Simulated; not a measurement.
An ordered 4-atom cell of ZnCdTe2 on the wurtzite lattice (P3m1) at its r2SCAN geometry, run in a PAW code at 2 levels of theory. The calculation is spin-unpolarised, and the structure need not be a phase that has been made.

The r2SCAN input:
```yaml
crystal:
  lattice:
    - [4.461484494, 0.0, 0.0]
    - [-2.230742247, 3.8637589104, 0.0]
    - [0.0, 0.0, 7.3920711651]
  atoms:
    - { symbol: Zn, position: [0.3333333333, 0.6666666667, -0.0011183052] }
    - { symbol: Cd, position: [0.6666666667, 0.3333333333, 0.5055604917] }
    - { symbol: Te, position: [0.3333333333, 0.6666666667, 0.3575480485] }
    - { symbol: Te, position: [0.6666666667, 0.3333333333, 0.8880097651] }
kpoints:
  mp_grid: { grid: [6, 6, 4] }
  band_path:
    path:
      - [0.0, 0.0, 0.0]
      - [0.5, 0.0, 0.0]
      - [0.3333333333, 0.3333333333, 0.0]
      - [0.0, 0.0, 0.5]
      - [0.5, 0.0, 0.5]
      - [0.3333333333, 0.3333333333, 0.5]
    npoints: 1
hamiltonian:
  xc: r2scan
scf:
  occupations: { method: fixed }
  n_extra_bands: 5
output:
  forces: true
  stress: true
  eigenvalues: true
  write_density: true
  write_potential: true
  elf: true
  volumetric_format: npy
```

Main results, then, where recorded, the levels near the gap in eV from the Fermi energy (columns number the bands from 0), one row a point of the path (Γ, M, K, A, L, H):
```
Crystal: 4 atoms, lattice volume = 127.425 Å³
Symmetry: 6 space group operations
Space group: P3m1 (ITA 156)
```
```
Basis set: ecut = 500 eV, 3237 PW (Γ)
k-points: 24 of 144 (time reversal used)
SCF converged after 8 iterations
Free energy (F): -25585.661762 eV
Fermi energy:    6.824236 eV
--- Forces (eV/Å), atoms counted from 1 ---
  atom   1  Zn      0.00000      0.00000      0.00040
  atom   2  Cd      0.00000      0.00000      0.00012
  atom   3  Te      0.00000      0.00000    -0.00056
  atom   4  Te      0.00000      0.00000      0.00004
--- Stress (GPa, compression-positive) ---
       -0.006197       0.000000       0.000000
        0.000000      -0.006197       0.000000
        0.000000       0.000000      -0.006154
  P = ⅓ Tr σ = -0.0062 GPa (-0.062 kbar)
```
```tsv
band_27	band_28	band_29	band_30	band_31	band_32	band_33	band_34
-0.974	-0.974	-0.240	0.000	0.000	1.230	2.119	4.736
-3.970	-3.023	-2.095	-1.671	-0.825	2.472	3.119	4.283
-3.976	-3.381	-2.263	-2.168	-1.947	3.324	4.582	4.631
-2.908	-0.754	-0.754	-0.284	-0.284	1.987	2.961	5.025
-4.474	-1.770	-1.731	-1.554	-1.281	2.263	2.534	3.779
-4.377	-2.972	-2.543	-1.421	-1.281	3.041	3.171	5.031
```

With r2SCAN the gap is 1.23 eV and direct, at Γ.

Task: In the first input these blocks are replaced (the band path and keys that only write files left aside):
```yaml
kpoints:
  mp_grid: { grid: [6, 6, 2] }
hamiltonian:
  xc: hse06
```
What comes out?

Result:
```
Basis set: ecut = 420 eV, 2539 PW (Γ)
k-points: 14 of 72 (time reversal used)
Exchange kernel: α = 0.2500, screened, ω = 0.2079 Å⁻¹, Wigner–Seitz truncation, v(0) = 1039.7342 eV·Å³, q-mesh 6×6×2
hybrid outer 1: dexx = +2.240e-2 eV, tail = 1.70e-4 eV
hybrid outer 2: dexx = +2.045e-6 eV, tail = 5.61e-8 eV, Δε = 3.15e-3 eV, ΔF = 9.80e-3 eV/Å
hybrid outer 3: dexx = +9.204e-10 eV, tail = 1.11e-9 eV, Δε = 1.56e-4 eV, ΔF = 2.51e-4 eV/Å
hybrid SCF converged: 3 outer / 14 inner (+4 warm-up)
Free energy (F): -25548.053603 eV
Fermi energy:    6.587641 eV
--- Forces (eV/Å), atoms counted from 1 ---
  atom   1  Zn      0.00000      0.00000    -0.01918
  atom   2  Cd      0.00000      0.00000    -0.00512
  atom   3  Te      0.00000      0.00000      0.07510
  atom   4  Te      0.00000      0.00000    -0.05081
--- Stress (GPa, compression-positive) ---
        0.361378       0.000000       0.000000
        0.000000       0.361378       0.000000
        0.000000       0.000000       0.255789
  P = ⅓ Tr σ = 0.3262 GPa (3.262 kbar)
```
```tsv
band_27	band_28	band_29	band_30	band_31	band_32	band_33	band_34
-1.021	-1.021	-0.252	0.000	0.000	1.634	2.521	5.208
-4.199	-3.167	-2.184	-1.741	-0.872	2.925	3.572	4.724
-4.199	-3.533	-2.375	-2.267	-2.058	3.754	5.164	5.258
-3.066	-0.788	-0.788	-0.300	-0.300	2.452	3.358	5.514
-4.753	-1.837	-1.801	-1.620	-1.354	2.718	2.967	4.187
-4.641	-3.099	-2.685	-1.478	-1.332	3.484	3.634	5.507
```
With HSE06 the gap is 1.63 eV and direct, at Γ. The mean stress, +0.3 GPa, is small, and the program warns that its thresholds are loose for a hybrid's stress.

Small level splittings and stresses of the hybrids carry the error of their coarser meshes.

Totals of different functionals can't be compared.

No spin-orbit coupling is included; it can move band edges with weight on the heavy atoms by tenths of an eV.

The meshes of the hybrids are coarse, so their gaps aren't converged to the digits shown.

Run times: 5 timed runs behind this (inputs of 4 atoms) took 16 s to 3 min of wall time each (median 32 s), on 2 threads of Arm Neoverse V1. For example: r2SCAN single point, 16 s; r2SCAN relaxation, 61 s; HSE06 single point, 3 min. Launch command: `dft run input.yaml --threads 2 --pin off --max-ram 2211MiB --backend cpu --events-out ev --progress --plain --runs-dir out`. This isn't a like-for-like benchmark. The hosts were shared with other jobs. The program was a development build.
